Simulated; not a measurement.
K, A15: geometry optimisation

Theory: DFT, revPBE, plane waves (420 eV) with PAW, scalar-relativistic. (PAW data from PBE, frozen cores regenerated.)

k-point mesh 3×3×3, Fermi-Dirac smearing 0.1 eV, no spin polarisation. Cell and atoms relax.

Starting structure:

```cif
data_structure
_symmetry_space_group_name_H-M 'P 1'
_symmetry_Int_Tables_number 1
_cell_length_a 8.2942
_cell_length_b 8.2942
_cell_length_c 8.2942
_cell_angle_alpha 90.000
_cell_angle_beta 90.000
_cell_angle_gamma 90.000
_cell_volume 570.58
loop_
_atom_site_label
_atom_site_type_symbol
_atom_site_fract_x
_atom_site_fract_y
_atom_site_fract_z
_atom_site_occupancy
K1 K 0.00000 0.00000 0.00000 1
K2 K 0.50000 0.50000 0.50000 1
K3 K 0.25000 0.00000 0.50000 1
K4 K 0.75000 0.00000 0.50000 1
K5 K 0.50000 0.25000 0.00000 1
K6 K 0.50000 0.75000 0.00000 1
K7 K 0.00000 0.50000 0.25000 1
K8 K 0.00000 0.50000 0.75000 1
```

Question: What cell does the relaxation end in?

Answer: Pm-3n with a = 8.649 Å; 80.87 Å³ per atom against 71.32 at the start (13.4 %).

Question: How much energy does the relaxation gain?

Answer: 13.0 meV per atom.

Cost: the revPBE relaxation behind this (8 atoms in its input) took 9.8 s on 4 threads of Arm Neoverse V1, with a peak memory of 0.87 GiB. The command was `dft run input.yaml --threads 4 --pin off --max-ram 8192MiB --backend cpu --events-out ev --progress --plain --runs-dir out`. The host was shared, and the program was a development build.
